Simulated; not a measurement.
A trial cell of Hf3SnSe8, before relaxation:

Space group P-3m1 (No. 164). a = 3.759 Å, b = 3.759 Å, c = 25.587 Å, α = 90.00°, β = 90.00°, γ = 120.00°
```tsv
atom	site	symmetry	x	y	z
Hf	2c	3m.	0.0000	0.0000	0.7500
Hf	1b	-3m.	0.0000	0.0000	0.5000
Sn	1a	-3m.	0.0000	0.0000	0.0000
Se	2d	3m.	0.6667	0.3333	0.9396
Se	2d	3m.	0.6667	0.3333	0.1896
Se	2d	3m.	0.6667	0.3333	0.4396
Se	2d	3m.	0.6667	0.3333	0.6896
```

All numbers below come from an electronic-structure code, DFT PBE, scalar-relativistic, plane waves, PAW. Cutoff 420 eV, Gaussian smearing, Γ-centred meshes. Cell and atoms relax first on a coarse mesh and then on a converged one. In between, the cell is made exact in the group found at 0.06 Å. The steps can't lower the symmetry of their start. No spin polarisation.

A guess keeps its type if space group and coordination stay and the shape of the cell changes little (axis ratios within about 15 %, angles within 6°); the volume may change.

**Question.** Does this structure survive the relaxation?

**Answer.** It keeps its type. The symmetry stays P-3m1 (No. 164). The volume per atom grows by 12.5 %, from 26.1 to 29.3 Å³. The shortest distance goes from 2.66 Å (Hf–Se and Sn–Se) to 2.69 Å (Hf–Se). The ratio c/a of the conventional cell changes by a factor of 1.09. Counting neighbours within 15 % of an atom's shortest distance, the start has Hf 6, Se 3, Sn 6 and the end Hf 6, Se 3, Sn 6.

The last run used a 12×12×2 mesh (in the run's order of axes) for its 12-atom cell and Gaussian smearing of 0.02 eV. No dispersion correction is applied, so the spacing and binding between layers, chains or molecules are poorly described. These runs have no spin–orbit coupling, which can matter for Hf. Symmetry constrained the relaxation, so the result can be a saddle point.

Wall-clock times with 12 atoms in the input, where recorded: PBE single point, 9.6 s; PBE cell relaxation (2 runs), 98 s to 7.1 min each. They ran on one thread of Intel Xeon 6975P-C (Granite Rapids). Launch command: `dft run input.yaml --threads 1 --pin off --max-ram 2560MiB --backend cpu --events-out ev --progress --plain --runs-dir out`. The times give a sense of scale, and aren't a controlled comparison. The hosts were shared, and the program was a development build.
